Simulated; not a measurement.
**Ru (hcp type): a single-point run**

Wanted: a converged single-point run for Ru (hcp type), and a check of what comes out. The structure is shown as the input types it.

Method: DFT, PBE, PAW with the program's default frozen-core files, fully relativistic files with spin-orbit coupling.

1 further run of the same task is left out (set aside as unsound or not needed).

### 1 The structure to begin with

Symmetry: P6_3/mmc, No. 194, hexagonal system. Conventional cell: a = 2.723 Å, b = 2.723 Å, c = 4.288 Å, α = 90.00°, β = 90.00°, γ = 120.00°. Ru (site symmetry -6m2) has 12 Ru at 2.66 to 2.72 Å as nearest neighbours.

Coordinates:

```cif
data_structure
_symmetry_space_group_name_H-M 'P6_3/mmc'
_symmetry_Int_Tables_number 194
_cell_length_a 2.7226
_cell_length_b 2.7226
_cell_length_c 4.2885
_cell_angle_alpha 90.000
_cell_angle_beta 90.000
_cell_angle_gamma 120.000
_cell_volume 27.53
loop_
_atom_site_label
_atom_site_type_symbol
_atom_site_symmetry_multiplicity
_atom_site_Wyckoff_symbol
_atom_site_fract_x
_atom_site_fract_y
_atom_site_fract_z
_atom_site_occupancy
Ru1 Ru 2 c 0.33333 0.66667 0.25000 1
```

### 2 Running it

The input, input.yaml:

```yaml
crystal:
  lattice:
    - [2.7226196171, 0.0, 0.0]
    - [-1.3613098085, 2.3578577533, 0.0]
    - [0.0, 0.0, 4.288497568]
  atoms:
    - { symbol: Ru, position: [0.3333333333, 0.6666666667, 0.25] }
    - { symbol: Ru, position: [0.6666666667, 0.3333333333, 0.75] }
kpoints:
  mp_grid: { grid: [0, 16, 9] }
  band_path:
    path:
      - [0.0, 0.0, 0.0]
      - [0.5, 0.0, 0.0]
      - [0.3333333333, 0.3333333333, 0.0]
      - [0.0, 0.0, 0.0]
      - [0.0, 0.0, 0.5]
      - [0.5, 0.0, 0.5]
      - [0.3333333333, 0.3333333333, 0.5]
      - [0.0, 0.0, 0.5]
      - [0.5, 0.0, 0.5]
    npoints: 5
scf:
  occupations: { method: fermi_dirac, width: 0.05 }
  max_iter: 80
hamiltonian:
  xc: pbe
  pseudopotentials: { kind: paw_fr }
output:
  forces: true
  stress: true
  eigenvalues: true
  efg: { contact_densities: true }
magnetization:
  noncollinear: true
  spin_orbit: true
```

Run with:

```sh
dft run input.yaml --threads 1 --pin off --max-ram 2048MiB --backend cpu --events-out ev --progress --plain --runs-dir out
```

The log of the run:

```text
Error: invalid value for `kpoints.mp_grid.grid`: each dimension must be in 1..=255
```

It took 0.08 s on 1 thread of Arm Neoverse V1, shared host; peak memory 0.082 GiB.

### 3 Reading the log

The program refused the input before any cycle. Its message: «invalid value for `kpoints.mp_grid.grid`: each dimension must be in 1..=255»

In the input, kpoints.mp_grid.grid is [0, 16, 9]. The mesh can't be built from what was typed.

Remedy: set kpoints.mp_grid.grid to [16, 16, 9].

### 4 Second try

Besides the cure, the input differs in scf.max_iter.

input.yaml, as its differences from that of step 2:

```diff
@@ -9,3 +9,3 @@
 kpoints:
-  mp_grid: { grid: [0, 16, 9] }
+  mp_grid: { grid: [16, 16, 9] }
   band_path:
@@ -24,3 +24,2 @@
   occupations: { method: fermi_dirac, width: 0.05 }
-  max_iter: 80
 hamiltonian:
```

Run with:

```sh
dft run input.yaml --threads 1 --pin off --max-ram 2048MiB --backend cpu --events-out ev --progress --plain --runs-dir out
```

The main lines of its log:

```text
[...]
Basis set: ecut = 420 eV, 537 PW (Γ), exchange–correlation on 40×40×60 points (8 copies of the dense FFT grid, shifted against one another)
[...]
Magnetic group: BNS 194.264 (UNI 1494), of the structure as read, at distance tolerance 3.0e-5 Å
k-points: 150 of 2304
[...]
SCF iter   1: F=—  HF=-11761.812777 eV  |F-HF|=—  |Δ(HF+E_count)|=         —  Δρ=1.22e-1  dr2=4.02e0  dr2_m=0.00e0 (ungated)  ethr=3.10e-3  |M|=0.00e0 ∫|m|=0.00e0 μB  |m|>n=0.0e0 m-floor=0.0e0 τ_xc=0.0e0  β_m=0.30  ⟨swp⟩=8.1  Hψ=14458  notcnv=0
preconditioner: auto → none  [metal: Δε(μ)=0.047 eV  Ē_g=6.076 eV  σ=0.050 eV  W_gap=0.23  n_scr=8 (ndim 8)  ℏωp=28.3 eV  f_vac=0.000  D(μ)=1.05/eV (n_scr^D=2)  sad-step TF]
SCF iter   2: F=—  HF=-11761.078939 eV  |F-HF|=—  |Δ(HF+E_count)|=   7.34e-1  Δρ=8.14e-2  dr2=1.77e0  dr2_m=0.00e0 (ungated)  ethr=3.10e-3  |M|=0.00e0 ∫|m|=0.00e0 μB  |m|>n=0.0e0 m-floor=0.0e0 τ_xc=0.0e0  β_m=0.58  ⟨swp⟩=2.5  Hψ=5403  notcnv=0  defer=194
[...]
SCF iter   6: F=—  HF=-11760.533536 eV  |F-HF|=—  |Δ(HF+E_count)|=   1.69e-6  Δρ=1.44e-5  dr2=4.23e-8  dr2_m=0.00e0 (ungated)  ethr=3.13e-10  |M|=0.00e0 ∫|m|=0.00e0 μB  |m|>n=0.0e0 m-floor=0.0e0 τ_xc=0.0e0  β_m=0.87  ⟨swp⟩=5.5  Hψ=13972  notcnv=0
SCF iter   7: F=-11760.533536 eV  HF=-11760.533536 eV  |F-HF|=1.32e-9  |Δ(HF+E_count)|=   8.96e-9  Δρ=3.44e-6  dr2=1.96e-9  dr2_m=0.00e0 (ungated)  ethr=1.32e-10  |M|=0.00e0 ∫|m|=0.00e0 μB  |m|>n=0.0e0 m-floor=0.0e0 τ_xc=0.0e0  ⟨swp⟩=2.0  Hψ=10157  notcnv=0
[...]
SCF converged after 7 iterations
Magnetization: |M| = 0.0000 μB,  M = (+0.0000, +0.0000, +0.0000) μB
[...]
Free energy (F): -11760.533536 eV
[...]
E sigma→0 (E₀):  -11760.527838 eV
[...]
Fermi energy:    23.150909 eV
[...]
  P = ⅓ Tr σ = 0.1338 GPa (1.338 kbar)
[...]
```

It took 40 s on 1 thread of Arm Neoverse V1, shared host; peak memory 0.59 GiB.

### 5 Summary of results

```
                           quantity                      value
                          first try                    refused
                              cause         ill-defined k-mesh
                         second try    converged, 7 SCF cycles
energy (zero set by the potentials)             -11760.5335 eV
                           pressure                   0.13 GPa
                    gap on the mesh  none (metal on this mesh)
                      largest force                 0.000 eV/Å
```

**Reading.** With the input mended the run converges in 7 SCF cycles.
